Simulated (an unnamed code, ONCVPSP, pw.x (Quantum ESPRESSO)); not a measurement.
# Equation-of-state test of one ONCV potential (Cs (Z = 55))

* Element: Cs
* Generator: ONCVPSP 4.0.1.1 (patched build)
* Type: optimised norm-conserving Vanderbilt (ONCV)
* Functional: PBE
* Relativity: scalar-relativistic
* Frozen core: [Kr] 4d10
* Valence charge: 9
* Reference configuration: 5s2 5p6 6s1
* Partial waves: 5s+6s: rc 3.10 bohr, ncon 5, nbas 8, qcut 4.9 1/bohr, 2 projectors; 5p: rc 2.80 bohr, ncon 4, nbas 8, qcut 4.3 1/bohr, 2 projectors, debl 0.7 Ha; d scattering state at 0.09 Ha: rc 2.75 bohr, ncon 4, nbas 8, qcut 3.2 1/bohr, 2 projectors, debl 0.4 Ha
* Local potential: polynomial inside 2.30 bohr (lpopt 5, dvloc0 0 Ha)
* Core correction: Teter function, fcfact 2.25, rcfact 1.1

In the d channel the program set the typed energies aside and used 0.050, 0.450 Ha.

Crystal test: bcc Cs in pw.x 7.5, no spin, 8³ k-points, Fermi–Dirac smearing 0.01 Ry, cutoffs 50/200 Ry. The reference is all-electron LAPW (unnamed code) with the same functional, mesh and smearing; V0 and B0 come from Birch–Murnaghan fits to the pressures at five volumes. Errors are pseudo minus all-electron; Δ is the rms difference of the E(V) curves that follow from these fits, minima aligned, over ±6 % about the mean V0. Mesh and smearing are coarse, so the numbers serve the comparison and aren't converged zero-temperature values; the lattice is a test structure that the element need not adopt.

All-electron: a0 = 6.162 Å (V0 = 117.01 Å³/atom), B0 = 1.9 GPa.

Question: How far does the potential miss the all-electron equation of state?

Answer: mean pressure error (GPa): -0.00; a0 (Å): 6.162; a0 error (%): -0.01; B0 error (%): +0.1; Δ (meV/atom): 0.0.

```tsv
V (Å³/atom)	P all-electron (GPa)	P pseudo (GPa)
111.296	0.10	0.10
114.225	0.05	0.05
117.154	-0.00	-0.00
120.083	-0.05	-0.05
123.012	-0.09	-0.09
```

Question: At the middle volume, how do free energy and pressure move when the wave cutoff is lowered (ecutrho kept at four times it)?

Answer:

```csv
cutoff (Ry),shift of F (meV/atom),shift of P (GPa)
22,+0.5,-0.00
30,+0.2,+0.00
40,+0.1,+0.00
```

The run at the middle volume (29 k-points, 6 iterations) took about 43 s on one core of a shared host (Neoverse-N1, 64 threads, 124 GiB, load 60).
